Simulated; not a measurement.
Computed with DFT PBE, scalar-relativistic, plane waves, PAW. Several structures of In₃O from a search were relaxed, and the powder pattern of one of them was computed from 10° to 70° in 2θ (λ = 1.5406 Å).

Cu Kα1 powder pattern (kinematic, no thermal factors).
| 2θ (°) | relative intensity |
| --- | --- |
| 28.06 | 81 |
| 31.16 | 100 |
| 31.18 | 52 |
| 31.61 | 12 |
| 31.66 | 27 |
| 33.47 | 9 |
| 33.55 | 4 |
| 34.76 | 4 |
| 34.87 | 7 |
| 37.72 | 1 |
| 38.14 | 8 |
| 38.27 | 4 |
| 40.06 | 17 |
| 40.21 | 32 |
| 44.55 | 45 |
| 44.72 | 23 |
| 46.91 | 8 |
| 47.10 | 18 |
| 52.21 | 2 |
| 54.92 | 2 |
| 55.13 | 4 |
| 55.15 | 27 |
| 55.16 | 14 |
| 58.01 | 9 |
| 60.88 | 1 |
| 62.88 | 16 |
| 63.02 | 16 |
| 63.13 | 15 |
| 63.89 | 3 |
| 64.12 | 6 |
| 64.69 | 5 |
| 64.73 | 12 |
| 64.98 | 3 |
| 65.02 | 2 |
| 66.13 | 1 |
| 66.87 | 1 |
| 69.12 | 1 |

Task: Which structure gives it?
A.

Space group P3m1 (No. 156). a = 3.369 Å, b = 3.369 Å, c = 9.244 Å, α = 90.00°, β = 90.00°, γ = 120.00°
| atom | site | symmetry | x | y | z |
| --- | --- | --- | --- | --- | --- |
| In | 1b | 3m. | 0.3333 | 0.6667 | 0.8999 |
| In | 1b | 3m. | 0.3333 | 0.6667 | 0.2191 |
| In | 1c | 3m. | 0.6667 | 0.3333 | 0.5930 |
| O | 1a | 3m. | 0.0000 | 0.0000 | 0.3293 |

B.

Space group Cm (No. 8). a = 5.765 Å, b = 3.328 Å, c = 9.714 Å, α = 90.00°, β = 101.13°, γ = 90.00°
| atom | site | symmetry | x | y | z |
| --- | --- | --- | --- | --- | --- |
| In | 2a | m | 0.4744 | 0.0000 | 0.1652 |
| In | 2a | m | 0.1929 | 0.5000 | 0.8088 |
| In | 2a | m | 0.0675 | 0.5000 | 0.4801 |
| O | 2a | m | 0.2687 | 0.5000 | 0.0459 |

C.

Space group P4/mbm (No. 127). a = 7.873 Å, b = 7.873 Å, c = 3.164 Å, α = 90.00°, β = 90.00°, γ = 90.00°
```json
{"atom": "In", "site": "4g", "symmetry": "m.2m", "x": "0.6474", "y": "0.1474", "z": "0.0000"}
{"atom": "In", "site": "2a", "symmetry": "4/m..", "x": "0.0000", "y": "0.0000", "z": "0.0000"}
{"atom": "O", "site": "2c", "symmetry": "m.mm", "x": "0.0000", "y": "0.5000", "z": "0.5000"}
```

Result: B. Its strongest line, at 2θ = 31.16°, has d = λ/(2 sin θ) = 2.868 Å and is the (1 1 0) reflection of the conventional Cm cell with a = 5.765 Å, b = 3.328 Å, c = 9.714 Å, β = 101.1°. The others have their strongest lines at 25.3° (P4/mbm); 32.1° (P3m1). In energy it is the lowest of those shown.

These are computed cells and needn't be stable.

Cost: 3 of the runs behind this (PBE cell relaxation; inputs of 4 to 8 atoms) took 28 s to 5.2 min of wall time each, on one thread of Intel Xeon 6975P-C (Granite Rapids). Launch command: `dft run input.yaml --threads 1 --pin off --max-ram 2560MiB --backend cpu --events-out ev --progress --plain --runs-dir out`. The hosts were shared, so the times are rough. The program was a development build.
